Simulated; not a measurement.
Input

```yaml
crystal:
  lattice:
    - [0.0, 3.953615471, 3.953615471]
    - [3.953615471, 0.0, 3.953615471]
    - [3.953615471, 3.953615471, 0.0]
  atoms:
    - { symbol: Cs, position: [0.0, 0.0, 0.0] }
hamiltonian:
  xc: r2scan
  pseudopotentials:
    kind: paw
    paw:
      Cs: "pseudopotentials/Cs.paw"
basis:
  ecutwfc: 500
  fft_grid_basis: typed
kpoints:
  mp_grid: { grid: [11, 11, 11], shift: [0, 0, 0] }
magnetization:
  spin_polarized: false
scf:
  occupations: { method: fermi_dirac, width: 0.1 }
```

Terminal output

```
Engine: dft, x86_64-unknown-linux-gnu
Pseudopotentials: kind: paw
Pseudopotential: Cs, paw, valence charge 9, recommended cutoff 500 eV (meta_gga) 
Functional definition: r2SCAN
  parameter k0 = 0.174
  parameter k1 = 0.065
  parameter a1 = 4.9479
  exchange = r2scan_x(k0 = k0, k1 = k1, a1 = a1)
  correlation = r2scan_c
Crystal: 1 atoms, lattice volume = 123.599 Å³
Basis set: ecut = 500 eV, 3119 PW (Γ), exchange–correlation on 180×180×180 points (64 copies of the dense FFT grid, shifted against one another)
Bands: 9, of which v1, the nominal top of the filled ones, is band 5 counted from 1 (4 counted from 0)
Symmetry: 48 space group operations
Space group: Fm-3m (ITA 225), of the structure as read, at distance tolerance 5.0e-5 Å
k-points: 56 of 1331
Non-local potential: Cs, projectors of the file, l = 0: 3, l = 1: 2, l = 2: 2, l = 3: 2
PAW form: soft (Blöchl's): semilocal exchange-correlation on the pseudo side does not see the compensation charge
PAW frozen core: Cs, regenerated for the run's functional (the file was generated under x = pbe(κ = 0.804, μ = 0.2195149727645171), c = pbe(β = 0.06672455060314922))
PAW one-centre angular grid: Cs, 302 points (default); XC on 160 Gauss nodes
Initial density: superposition of atomic densities (neutral atoms: chi_scale 0, normalization atom), corrected by the library's trained network
Initial wavefunctions: pseudopotential atomic-orbital guess
Functional: x = r2scan, c = r2scan; τ floored in thin density (d = 2e-4 eV/Å³)
SCF iter   1: F=—  HF=-5685.938911 eV  |F-HF|=—  |Δ(HF+E_count)|=         —  Δρ=2.12e-3  dr2=6.86e-3  dr2_τ=1.68e-4  ethr=1.77e-3  ⟨swp⟩=6.0  Hψ=4289  notcnv=0
SCF iter   2: F=—  HF=-5685.940856 eV  |F-HF|=—  |Δ(HF+E_count)|=   1.94e-3  Δρ=1.11e-3  dr2=2.18e-3  dr2_τ=9.26e-5  ethr=7.62e-5  ⟨swp⟩=2.2  Hψ=1457  notcnv=0
SCF iter   3: F=—  HF=-5685.941437 eV  |F-HF|=—  |Δ(HF+E_count)|=   5.81e-4  Δρ=2.67e-4  dr2=2.83e-4  dr2_τ=6.86e-6  ethr=2.43e-5  ⟨swp⟩=2.0  Hψ=952  notcnv=0
SCF iter   4: F=—  HF=-5685.941603 eV  |F-HF|=—  |Δ(HF+E_count)|=   1.66e-4  Δρ=9.84e-5  dr2=3.35e-5  dr2_τ=1.01e-6  ethr=3.15e-6  ⟨swp⟩=2.0  Hψ=767  notcnv=0
SCF iter   5: F=—  HF=-5685.941615 eV  |F-HF|=—  |Δ(HF+E_count)|=   1.17e-5  Δρ=1.55e-5  dr2=5.35e-7  dr2_τ=2.14e-8  ethr=3.72e-7  ⟨swp⟩=2.0  Hψ=727  notcnv=0
SCF iter   6: F=—  HF=-5685.941616 eV  |F-HF|=—  |Δ(HF+E_count)|=   9.41e-7  Δρ=7.58e-6  dr2=2.57e-7  dr2_τ=4.95e-10  ethr=1.11e-9  ⟨swp⟩=3.0  Hψ=1181  notcnv=0
SCF iter   7: F=-5685.941616 eV  HF=-5685.941616 eV  |F-HF|=9.94e-8  |Δ(HF+E_count)|=   6.69e-9  Δρ=3.29e-6  dr2=5.37e-8  dr2_τ=8.76e-11  ethr=1.11e-9  ⟨swp⟩=1.0  Hψ=1468  notcnv=0
SCF 1 converged in 7 iterations: F = -5685.941616 eV  dr2 = 5.37e-8
SCF converged after 7 iterations
Free energy (F): -5685.941616 eV
Harris-Foulkes:  -5685.941616 eV  (|F-HF|=9.94e-8)
Internal energy: -5685.903427 eV  (E = F + TS)
E sigma→0 (E₀):  -5685.922521 eV
Entropy (-TS):   -0.038189 eV (-38.189 meV/atom)
Fermi energy:    2.019711 eV
--- Per-component energies (eV) ---
  E_band       = -99.636888
  E_kinetic    = 140.758770
  E_local      = -406.266166  (includes V_loc(G=0)·N_el)
  E_nonlocal   = 29.262629
  E_hartree    = 142.574335
  E_xc         = -160.830383
  E_vxc        = -135.555859  (∫ρ·V_xc dr)
  E_paw        = -5093.303050  (= ΣΔE_a)
  E_vpaw       = -19.792646  (= ΣTr[D̂ρ^β])
  E_aug_tail   = -0.000000  (compensation charges beyond the density's cutoff)
  E_vtau       = 6.809396  (kinetic-family band-sum trace: ∫τ·v_τ [+ j·A + Jᵃ·Aᵃ] dr)
  E_ewald      = -338.149442
  E_core_change = 0.049879  (= ΣΔE_core)
  E_smearing   = -0.038189  (= −TS)
  E_closure    = 0.000000  (closes the sum)
  Σ components = -5685.941616   (vs F -5685.941616, Δ=0.00e0)
```

Command:

```sh
dft run input.yaml --threads 1 --pin off --max-ram 3584MiB --backend cpu --events-out ev --progress --plain --runs-dir out
```

On 1 thread of Intel(R) Xeon(R) Platinum 8259CL CPU @ 2.50GHz (Skylake/Cascade Lake) (shared host) this took about 12 s of wall time and 12 s of CPU time.
